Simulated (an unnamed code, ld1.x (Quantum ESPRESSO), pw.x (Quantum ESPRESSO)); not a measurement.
# From atom to crystal: RRKJ potential for nitrogen (N)

| Quantity | Value |
| --- | --- |
| Element | N |
| Generator | ld1.x (Quantum ESPRESSO) 7.5 |
| Type | norm-conserving RRKJ (Kleinman–Bylander form) |
| Functional | PBEsol |
| Relativity | scalar-relativistic |
| Frozen core | [He] |
| Valence charge | 5 |
| Reference configuration | 2s2 2p2.5 (charge +0.5) |
| Partial waves | 2s (bound): rc 1.10 bohr; 2p (bound): rc 1.55 bohr |
| Local potential | all-electron potential smoothed inside 1.40 bohr (lloc = -1) |
| Core correction | none |
| rho0 | 0.001 |

Atomic tests: cutoffs needed: 90 Ry and 110 Ry (the cutoffs (Ry, on a coarse ladder) from which the occupation-weighted sum of valence levels, in a spherical-Bessel basis at the reference potential, stays within 10 and 1 mRy of its value at 400 Ry); ghost test: no extra level below or beside the all-electron valence levels (s, p, d, f tested) (spherical-Bessel basis up to 400 Ry, 20 bohr box); largest excitation error: +1225 meV (all-electron minus pseudo) for 2s1 2p0, out of 7 test configurations.

Crystal test: fcc N in pw.x 7.5, no spin, 18³ k-points, Fermi–Dirac smearing 0.01 Ry, cutoffs 135/540 Ry. The reference is all-electron LAPW (unnamed code) with the same functional, mesh and smearing; V0 and B0 come from Birch–Murnaghan fits to the pressures at five volumes. Errors are pseudo minus all-electron; Δ is the rms difference of the E(V) curves that follow from these fits, minima aligned, over ±6 % about the mean V0. Mesh and smearing are coarse, so the numbers serve the comparison and aren't converged zero-temperature values; the lattice is a test structure that the element need not adopt. Spin polarisation is left out.

```
V (Å³/atom)  P all-electron (GPa)  P pseudo (GPa)
      6.854                 12.37           15.36
      7.035                  6.08            8.80
      7.215                  0.53            3.04
      7.395                 -4.34           -2.04
      7.576                 -8.63           -6.52
```

All-electron: a0 = 3.070 Å (V0 = 7.23 Å³/atom), B0 = 205.4 GPa.

Pseudopotential: mean pressure error (GPa): +2.52; a0 (Å): 3.082; a0 error (%): +0.40; B0 error (%): -0.8; Δ (meV/atom): 3.9.

Task: At the middle volume, how do free energy and pressure move when the wave cutoff is lowered (ecutrho kept at four times it)?

Result:

```csv
cutoff (Ry),shift of F (meV/atom),shift of P (GPa)
61,+669.2,-44.01
81,+133.6,-14.16
108,+7.6,-1.56
```

The run at the middle volume (195 k-points, 7 iterations) took about 14 s on one core of a shared host (Neoverse-V2, 96 threads, 742 GiB, load 57).
